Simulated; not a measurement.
**Polymorphs of Nb₂PdSe₅**

All numbers below come from DFT PBE, scalar-relativistic, plane waves, PAW. Settings: cutoff 420 eV, Γ-centred meshes spaced at most about 0.3 Å⁻¹, and about 0.25 Å⁻¹ or finer for metals (2π included), Gaussian smearing. No spin polarisation.

Energies over the elements count from the elements' standard structures at the same level, with no fitted energy shifts.

These are static total energies at zero pressure. Larger cells and other orderings weren't all tried, so the list isn't exhaustive. No dispersion correction is applied, so the spacing and binding between layers, chains or molecules are poorly described (P31m, Immm at 24.9 Å³/atom, Immm at 26.4 Å³/atom), and this can change margins and order among such cells. Kohn–Sham gaps at this level usually fall short of measured ones. The reference form of Se is held partly by dispersion forces, which this level lacks.

Invented guesses were relaxed alike, and ends that match in structure were merged. ΔE counts from the first row. Coordination counts Se atoms around Nb and Pd (those within 1.25 times the shortest such distance or 1.15 times the sum of covalent radii, 1.27 where that leaves under three; a plus sign parts nearer from farther groups; the shortest distance is added where it exceeds 1.18 times the sum of covalent radii; a slash parts the counts of unlike sites). The ends were matched against large subsets of the Crystallography Open Database and the Materials Project, so a missing match doesn't prove that a structure is unreported.

```csv
#,reached from,type and space group,atoms,Å³/atom,coordination,ΔE (meV/atom),gap on mesh (eV),in databases
1,random cell,P31m (No. 157),8,36.3,"Nb 1+3, Pd 3",0,0.68,no match
2,YAl2Pd5 type (I4/mmm),I4/mmm (No. 139),8,18.3,"Nb 8, Pd 8+4",62,0.00,no match
3,random cell,Immm (No. 71),8,24.9,"Nb 4, Pd 2+4",116,0.00,no match
4,random cell,Immm (No. 71),8,26.4,"Nb 4/6, Pd 2+8 from 3.1 Å",152,0.00,no match
```

The lowest: Space group P31m (No. 157), trigonal, a = 6.886 Å, c = 7.062 Å. Around Nb lie 1 Se at 2.29 Å and 3 Se at 2.51 Å; Pd has 3 Se at 2.47 Å; Se on a site of symmetry 3 has 1 Nb at 2.29 Å; Se on a site of symmetry m has 1 Pd at 2.47 Å and 2 Nb at 2.51 Å. Its energy over the elements is −0.348 eV/atom. A negative formation energy is needed for stability but isn't enough: competing phases decide. An observed structure of this formula, if there is one, may be missing.

```cif
data_structure
_symmetry_space_group_name_H-M 'P 1'
_symmetry_Int_Tables_number 1
_cell_length_a 6.8862
_cell_length_b 6.8862
_cell_length_c 7.0620
_cell_angle_alpha 90.000
_cell_angle_beta 90.000
_cell_angle_gamma 120.000
_cell_volume 290.01
loop_
_atom_site_label
_atom_site_type_symbol
_atom_site_fract_x
_atom_site_fract_y
_atom_site_fract_z
_atom_site_occupancy
Nb1 Nb 0.33333 0.66667 0.75670 1
Nb2 Nb 0.66667 0.33333 0.75670 1
Pd1 Pd 0.00000 0.00000 0.78715 1
Se1 Se 0.33333 0.66667 0.43285 1
Se2 Se 0.66667 0.33333 0.43285 1
Se3 Se 0.33770 0.00000 0.90350 1
Se4 Se 0.00000 0.33770 0.90350 1
Se5 Se 0.66231 0.66231 0.90350 1
```

The second: Space group I4/mmm (No. 139), tetragonal, a = 4.667 Å, c = 13.437 Å. Around Nb lie 8 Se at 2.73–2.79 Å, 1 Pd at 3.30 Å, 4 Nb at 3.30 Å and 1 Se at 3.42 Å; Pd has 8 Se at 3.00 Å, 4 Se at 3.30 Å and 2 Nb at 3.30 Å; Se on a site of symmetry 4/mmm has 8 Se at 3.00 Å, 4 Pd at 3.30 Å and 2 Nb at 3.42 Å; Se on a site of symmetry 2mm is surrounded by 4 Nb at 2.73–2.79 Å, 3 Se at 2.93–3.00 Å, 2 Pd at 3.00 Å and 4 Se at 3.30 Å. Counting Se atoms around Nb and Pd, the first has Nb 1+3, Pd 3 and the second has Nb 8, Pd 8+4. Cells relaxed within their symmetry can be saddle points.

```yaml
crystal:
  lattice:
    - [-2.33331, 2.33331, 6.71837]
    - [2.33331, -2.33331, 6.71837]
    - [2.33331, 2.33331, -6.71837]
  atoms:
    - { symbol: Nb, position: [0.75433, 0.75433, 0.00000] }
    - { symbol: Nb, position: [0.24567, 0.24567, 0.00000] }
    - { symbol: Pd, position: [0.00000, 0.00000, 0.00000] }
    - { symbol: Se, position: [0.50000, 0.50000, 0.00000] }
    - { symbol: Se, position: [0.85912, 0.35912, 0.50000] }
    - { symbol: Se, position: [0.35912, 0.85912, 0.50000] }
    - { symbol: Se, position: [0.14088, 0.64088, 0.50000] }
    - { symbol: Se, position: [0.64088, 0.14088, 0.50000] }
```

Some candidate types were left out of the draw beforehand, so a known form may be missing.
